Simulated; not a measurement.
**Structure search for Ge2Sb2O**

All numbers below come from DFT PBE, scalar-relativistic, plane waves, PAW. All cells share a 420 eV cutoff and Γ-centred k meshes spaced at most about 0.3 Å⁻¹ (about 0.25 or finer for metals, 2π included). No spin polarisation.

Energies over the elements count from the elements' standard structures at the same level (O₂ as a molecule), with no fitted energy shifts.

All energies are static (0 K, no zero-point motion). Only the structures computed here compete, so a lower one can exist. The k mesh leaves some 4 meV/atom of noise in the energy of each metallic cell. Weakly bound directions are ill-defined at this level, which has no dispersion term (P6/mmm at 27.0 Å³/atom), and this can change margins and order among such cells. These runs have no spin–orbit coupling, which can matter for Sb. The zero gap of I4/mmm at 22.6 Å³/atom, I4/mmm at 24.5 Å³/atom, I4/mmm at 23.7 Å³/atom, P-3m1 at 20.5 Å³/atom, I4/mmm at 22.9 Å³/atom and others may come from the functional, which often closes small gaps.

Invented guesses were relaxed alike, and ends that match in structure were merged. ΔE counts from the first row. Coordination counts Ge or Sb atoms around O (for each partner element, those within 1.25 times its shortest distance or 1.15 times the sum of covalent radii, where it is the nearest in units of that sum or under 1.3; the shortest distance is added where it is long for a bond). The ends were matched against large subsets of the Crystallography Open Database and the Materials Project, so a missing match doesn't prove that a structure is unreported.

```tsv
#	reached from	type and space group	atoms	Å³/atom	coordination	ΔE (meV/atom)	gap on mesh (eV)	in databases
1	random cell	P4/mmm (No. 123)	5	21.3	O 4	0	0.00	no match
2	TbNi2Ge2 type (I4/mmm)	I4/mmm (No. 139)	5	22.6	O 2	18	0.00	no match
3	Gd2MgGe2 type (P4/mbm)	P4/mbm (No. 127)	10	21.2	O 4 from 2.2 Å	69	0.00	no match
4	Ba2ZnN2 type (I4/mmm)	I4/mmm (No. 139)	5	24.5	O 2	154	0.00	no match
5	EuGe2Au2 type (I4/mmm)	I4/mmm (No. 139)	5	23.7	O 2	244	0.00	no match
6	AlCo2Si2 type (P-3m1)	P-3m1 (No. 164)	5	21.2	O 6 from 2.4 Å	253	0.00	no match
7	Y2H2C type (P-3m1)	P-3m1 (No. 164)	5	20.5	O 6 from 2.6 Å	280	0.00	no match
8	random cell	I4/mmm (No. 139)	5	22.9	O 4	287	0.00	no match
9	random cell	P4/mmm (No. 123)	5	20.9	O 4	287	0.00	no match
10	random cell	P6/mmm (No. 191)	5	23.3	O 6 from 2.8 Å	509	0.00	no match
11	random cell	P6/mmm (No. 191)	5	27.0	O 2	587	0.00	no match
12	LaCo2P2 type (I4/mmm)	I4/mmm (No. 139)	5	24.0	O 8 from 3.2 Å	781	0.00	no match
13	CeMg2Si2 type (P4/mmm)	P4/mmm (No. 123)	5	23.8	O 8 from 3.2 Å	781	0.00	no match
```

The lowest: Space group P4/mmm (No. 123), tetragonal, a = 3.030 Å, c = 11.621 Å. Ge on its first site is surrounded by 2 Sb at 2.93 Å and 4 Ge at 3.03 Å; around Ge on its second site lie 4 O at 2.14 Å and 2 Sb at 2.88 Å; around Sb lie 2 Ge at 2.88–2.93 Å and 4 Sb at 3.03 Å; O has 4 Ge at 2.14 Å. Its energy over the elements is −0.17 eV/atom. It lies below the elements, which doesn't yet make it stable against other compounds or structures. An observed structure of this formula, if there is one, may be missing.

```
Ge Sb O
1.0
     3.02968    0.00000    0.00000
     0.00000    3.02968    0.00000
     0.00000    0.00000   11.62077
Ge Sb O
2 2 1
Direct
  0.50000 0.50000 0.50000
  0.50000 0.50000 0.00000
  0.50000 0.50000 0.75222
  0.50000 0.50000 0.24778
  0.00000 0.00000 0.00000
```

The second: Space group I4/mmm (No. 139), tetragonal, a = 5.898 Å, c = 6.508 Å. Around Ge lie 1 O at 1.80 Å, 1 Ge at 2.90 Å and 4 Sb at 2.95 Å; Sb is surrounded by 4 Ge at 2.95 Å, 2 Sb at 3.25 Å and 4 O at 3.37 Å; around O lie 2 Ge at 1.80 Å and 8 Sb at 3.37 Å. Counting Ge or Sb atoms around O, the first has O 4 and the second has O 2. The first holds Sb–Sb nets (shortest 3.03 Å); in the second the shortest Sb–Sb distance is 3.25 Å, near bonding range too. Cells relaxed within their symmetry can be saddle points.

```xyz
5
Lattice="-2.9489 2.9489 3.2540 2.9489 -2.9489 3.2540 2.9489 2.9489 -3.2540" Properties=species:S:1:pos:R:3 pbc="T T T"
Ge    0.0000    0.0000    4.7060
Ge    0.0000    0.0000    1.8020
Sb    0.0000    2.9489    1.6270
Sb    2.9489    0.0000    1.6270
O     0.0000    0.0000    0.0000
```

Some structure types and database cells were kept out of the candidates from the start, so a known form may be missing.
